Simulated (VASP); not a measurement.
# YN (strained rocksalt): a PBE single-point calculation in VASP

INCAR

```
GGA = PE
IBRION = -1
ISMEAR = -1
SIGMA = 0.02
PREC = Accurate
LCHARG = .TRUE.
LELF = .TRUE.
ISIF = 2
NSW = 0
ENCUT = 520
LWAVE = .FALSE.
NELM = 120
NBANDS = 15
EDIFF = 1E-7
LREAL = .FALSE.
LASPH = .TRUE.
```

KPOINTS

```
KPOINTS created by Atomic Simulation Environment
0
Gamma
10 10 10
0 0 0
```

KPOINTS_OPT

```
special points
7
Reciprocal
0.0000000000 0.0000000000 0.0000000000 1
0.5000000000 0.0000000000 0.5000000000 1
0.6250000000 0.2500000000 0.6250000000 1
0.3750000000 0.3750000000 0.7500000000 1
0.5000000000 0.5000000000 0.5000000000 1
0.5000000000 0.2500000000 0.7500000000 1
0.0000000000 0.5000000000 0.5000000000 1
```

POSCAR

```
Y  N
 1.0000000000000000
    -0.0480941022000000    2.4489150032999998    2.4489150032999998
     2.4489150032999998   -0.0480941022000000    2.4489150032999998
     2.4489150032999998    2.4489150032999998   -0.0480941022000000
 Y   N
   1   1
Cartesian
  0.0000000000000000  0.0000000000000000  0.0000000000000000
  2.4248679521999996  2.4248679521999996  2.4248679521999996
```

VASP ran with the recommended PBE PAW datasets (16 valence electrons in the cell).

Command

```
mpirun -np 1 vasp_std
```

OSZICAR

```
N       E                     dE             d eps       ncg     rms          rms(c)
DAV:   1     0.534284789753E+02    0.53428E+02   -0.84099E+03  3488   0.107E+03
DAV:   2    -0.188822619993E+02   -0.72311E+02   -0.65972E+02  4750   0.228E+02
DAV:   3    -0.218729605454E+02   -0.29907E+01   -0.29736E+01  4410   0.399E+01
DAV:   4    -0.219235341100E+02   -0.50574E-01   -0.50563E-01  4226   0.507E+00
DAV:   5    -0.219242680190E+02   -0.73391E-03   -0.73390E-03  4293   0.543E-01    0.289E+01
DAV:   6    -0.185038001772E+02    0.34205E+01   -0.90613E+00  3865   0.243E+01    0.316E+01
DAV:   7    -0.182411471786E+02    0.26265E+00   -0.56869E-01  4434   0.653E+00    0.228E+01
DAV:   8    -0.182407868733E+02    0.36031E-03   -0.29232E-01  5110   0.481E+00    0.100E+01
DAV:   9    -0.182068134021E+02    0.33973E-01   -0.50896E-02  4678   0.229E+00    0.172E+00
DAV:  10    -0.182071622012E+02   -0.34880E-03   -0.51046E-03  3921   0.638E-01    0.443E-01
DAV:  11    -0.182071922793E+02   -0.30078E-04   -0.31633E-04  4623   0.153E-01    0.285E-01
DAV:  12    -0.182071836605E+02    0.86189E-05   -0.25375E-05  4349   0.456E-02    0.685E-02
DAV:  13    -0.182071843184E+02   -0.65799E-06   -0.25830E-06  3789   0.153E-02    0.681E-03
DAV:  14    -0.182071843909E+02   -0.72478E-07   -0.21756E-07  4569   0.381E-03
   1 F= -.18207184E+02 E0= -.18207178E+02  d E =-.129772E-04
       N       E                     dE             ncg
DAV:   1     0.183890539327E+04   -0.46852E+04      210
DAV:   2     0.140484981887E+04   -0.43406E+03      280
DAV:   3     0.138653410165E+04   -0.18316E+02      294
DAV:   4     0.138611980285E+04   -0.41430E+00      218
DAV:   5     0.138611631224E+04   -0.34906E-02      273
DAV:   6     0.138611626627E+04   -0.45971E-04      239
DAV:   7     0.138611626572E+04   -0.55169E-06      287
DAV:   8     0.138611626571E+04   -0.71423E-08      161
```

From OUTCAR

```
k-points           NKPTS =    116   k-points in BZ     NKDIM =    116   number of bands    NBANDS=     15

   NELECT =      16.0000    total number of electrons

   dimension x,y,z NGX =    28 NGY =   28 NGZ =   28
   dimension x,y,z NGXF=    56 NGYF=   56 NGZF=   56

  energy-cutoff  :      520.00
  volume of cell :       30.24
      direct lattice vectors                 reciprocal lattice vectors
    -0.048094102  2.448915003  2.448915003    -0.198253813  0.202225304  0.202225304
     2.448915003 -0.048094102  2.448915003     0.202225304 -0.198253813  0.202225304
     2.448915003  2.448915003 -0.048094102     0.202225304  0.202225304 -0.198253813

 k-points in reciprocal lattice and weights: KPOINTS created by Atomic Simulation Env
   0.00000000  0.00000000  0.00000000       0.001
   0.10000000 -0.00000000 -0.00000000       0.006
   0.20000000 -0.00000000 -0.00000000       0.006
   0.30000000  0.00000000  0.00000000       0.006
   0.40000000  0.00000000  0.00000000       0.006
   0.50000000  0.00000000  0.00000000       0.003
   0.10000000  0.10000000 -0.00000000       0.006
   0.20000000  0.10000000 -0.00000000       0.012
   ...

 E-fermi :   4.1019

 k-point     1 :       0.0000    0.0000    0.0000
  band No.  band energies     occupation
      1     -37.0381      2.00000
      2     -16.7101      2.00000
      3     -16.7101      2.00000
      4     -16.6999      2.00000
      5      -8.8744      2.00000
      6       3.9127      1.99984
      7       3.9127      1.99984
      8       4.0340      1.93519
      9       6.9068      0.00000
     10       6.9068      0.00000
     11       7.2046      0.00000
     12       7.8678      0.00000
     13       8.9398      0.00000
     14       8.9398      0.00000
     15      14.6794      0.00000

 k-point     2 :       0.1000   -0.0000   -0.0000
  band No.  band energies     occupation
      1     -37.0288      2.00000
      2     -16.8148      2.00000
      3     -16.7159      2.00000
      4     -16.7091      2.00000
      5      -8.7176      2.00000
      6       3.3006      2.00000
      7       3.5829      2.00000
      8       3.7131      2.00000
      9       7.0310      0.00000
     10       7.1469      0.00000
     11       7.4520      0.00000
     12       8.3981      0.00000
     13       9.4117      0.00000
     14       9.4137      0.00000
     15      15.2724      0.00000

 k-point     3 :       0.2000   -0.0000   -0.0000
  band No.  band energies     occupation
      1     -37.0043      2.00000
      2     -17.0773      2.00000
      3     -16.7310      2.00000
      4     -16.7299      2.00000
      5      -8.3142      2.00000
      6       2.1263      2.00000
      7       2.9166      2.00000
      8       3.0794      2.00000
      9       7.3022      0.00000
     10       7.7627      0.00000
     11       8.0510      0.00000
     12       9.5784      0.00000
     13      10.5441      0.00000
     14      10.5578      0.00000
     15      16.6689      0.00000

 k-point     4 :       0.3000    0.0000    0.0000
  band No.  band energies     occupation
      1     -36.9738      2.00000
      2     -17.3773      2.00000
      3     -16.7552      2.00000
      4     -16.7494      2.00000
      5      -7.8207      2.00000
      6       1.0209      2.00000
      7       2.2941      2.00000
      8       2.4847      2.00000
      9       7.8457      0.00000
     10       8.6203      0.00000
     11       8.9236      0.00000
     12      10.6490      0.00000
     13      11.8920      0.00000
     14      11.9242      0.00000
     15      17.4420      0.00000

 k-point     5 :       0.4000    0.0000    0.0000
  band No.  band energies     occupation
      1     -36.9489      2.00000
      2     -17.6041      2.00000
      3     -16.7756      2.00000
      4     -16.7641      2.00000
      5      -7.4154      2.00000
      6       0.2459      2.00000
      7       1.8798      2.00000
      8       2.0880      2.00000
      9       8.6940      0.00000
     10       9.4854      0.00000
     11       9.8243      0.00000
     12      10.9214      0.00000
     13      13.0997      0.00000
     14      13.1470      0.00000
     15      17.1394      0.00000

 k-point     6 :       0.5000    0.0000    0.0000
  band No.  band energies     occupation
      1     -36.9394      2.00000
      2     -17.6875      2.00000
      3     -16.7833      2.00000
      4     -16.7697      2.00000
      5      -7.2569      2.00000
      6      -0.0354      2.00000
      7       1.7362      2.00000
      8       1.9504      2.00000
      9       9.3574      0.00000
     10       9.8870      0.00000
     11      10.3275      0.00000
     12      10.4835      0.00000
     13      13.6768      0.00000
     14      13.7341      0.00000
     15      17.1162      0.00000

 k-point     7 :       0.1000    0.1000   -0.0000
  band No.  band energies     occupation
      1     -37.0253      2.00000
      2     -16.8109      2.00000
      3     -16.7391      2.00000
      4     -16.7303      2.00000
      5      -8.6768      2.00000
      6       2.9085      2.00000
      7       3.7187      2.00000
      8       3.8146      2.00000
      9       6.5889      0.00000
     10       7.4986      0.00000
     11       7.6937      0.00000
     12       8.2770      0.00000
     13       9.0701      0.00000
     14      10.1522      0.00000
     15      15.4946      0.00000

 k-point     8 :       0.2000    0.1000   -0.0000
  band No.  band energies     occupation
      1     -37.0055      2.00000
      2     -17.0072      2.00000
      3     -16.7593      2.00000
      4     -16.7489      2.00000
      5      -8.3906      2.00000
      6       2.0862      2.00000
      7       3.2073      2.00000
      8       3.4544      2.00000
      9       6.5215      0.00000
     10       8.0462      0.00000
     11       8.3352      0.00000
     12       8.9811      0.00000
     13       9.6561      0.00000
     14      11.3569      0.00000
     15      16.6542      0.00000

 k-point     9 :       0.3000    0.1000    0.0000
  band No.  band energies     occupation
      1     -36.9769      2.00000
      2     -17.2837      2.00000
      3     -16.7868      2.00000
      4     -16.7667      2.00000
      5      -7.9782      2.00000
      6       1.2595      2.00000
      7       2.4848      2.00000
      8       2.8815      2.00000
      9       6.8936      0.00000
     10       8.7874      0.00000
     11       9.1941      0.00000
     12      10.0805      0.00000
     13      10.8311      0.00000
     14      12.5273      0.00000
     15      17.6808      0.00000

 k-point    10 :       0.4000    0.1000    0.0000
  band No.  band energies     occupation
      1     -36.9503      2.00000
      2     -17.5214      2.00000
      3     -16.8055      2.00000
      4     -16.7931      2.00000
      5      -7.5926      2.00000
      6       0.5751      2.00000
      7       1.9990      2.00000
      8       2.3726      2.00000
      9       7.6218      0.00000
     10       9.5628      0.00000
     11      10.0862      0.00000
     12      10.8731      0.00000
     13      12.1769      0.00000
     14      13.3676      0.00000
     15      17.1194      0.00000

 k-point    11 :       0.5000    0.1000    0.0000
  band No.  band energies     occupation
      1     -36.9360      2.00000
      2     -17.6422      2.00000
      3     -16.8287      2.00000
      4     -16.7972      2.00000
      5      -7.3735      2.00000
      6       0.2022      2.00000
      7       1.8287      2.00000
      8       2.0667      2.00000
      9       8.6093      0.00000
     10       9.6489      0.00000
     11      10.3482      0.00000
     12      11.2727      0.00000
     13      13.3448      0.00000
     14      13.7417      0.00000
     15      16.6300      0.00000

 k-point    12 :      -0.4000    0.1000   -0.0000
  band No.  band energies     occupation
      1     -36.9396      2.00000
      2     -17.6114      2.00000
      3     -16.8448      2.00000
      4     -16.7793      2.00000
      5      -7.4071      2.00000
      6       0.2606      2.00000
      7       1.9110      2.00000
      8       2.0584      2.00000
      9       8.8282      0.00000
     10       9.4856      0.00000
     11       9.7683      0.00000
     12      11.3425      0.00000
     13      13.1989      0.00000
     14      13.6544      0.00000
     15      16.7252      0.00000

 k-point    13 :      -0.3000    0.1000   -0.0000
  band No.  band energies     occupation
      1     -36.9597      2.00000
      2     -17.4395      2.00000
      3     -16.8408      2.00000
      4     -16.7512      2.00000
      5      -7.6827      2.00000
      6       0.7522      2.00000
      7       2.1452      2.00000
      8       2.4138      2.00000
      9       7.9479      0.00000
     10       8.8322      0.00000
     11       9.6082      0.00000
     12      10.5982      0.00000
     13      12.1987      0.00000
     14      12.9557      0.00000
     15      17.3044      0.00000

 ...

  Total       -0.7193113     -0.7193113     -0.7193113      0.4314522      0.4314522      0.4314522
  in kB      -38.1126471    -38.1126471    -38.1126471     22.8604589     22.8604589     22.8604589
  external PRESSURE =     -38.1126471 kB  Pullay stress =       0.0000000 kB

 POSITION                                       TOTAL-FORCE (eV/Angst)
 -----------------------------------------------------------------------------------
      0.00000      0.00000      0.00000        -0.000000     -0.000000     -0.000000
      2.42487      2.42487      2.42487         0.000000      0.000000      0.000000
 -----------------------------------------------------------------------------------
    total drift:                                0.000000      0.000000      0.000000

  FREE ENERGIE OF THE ION-ELECTRON SYSTEM (eV)
  ---------------------------------------------------
  free  energy   TOTEN  =       -18.2071843909 eV

  energy  without entropy=      -18.2071714137  energy(sigma->0) =      -18.20717790
```

| Property | Result |
| --- | --- |
| gap between bands v and c | 0.16 eV |
| least direct gap | 0.60 eV |
| pressure | -3.8 GPa |

Band v is the last that the valence electrons fill when counted band by band, and c is the next.

The run took about 56 s on one core of a shared host (Intel Xeon Platinum 8488C) and held 0.24 GiB at most.
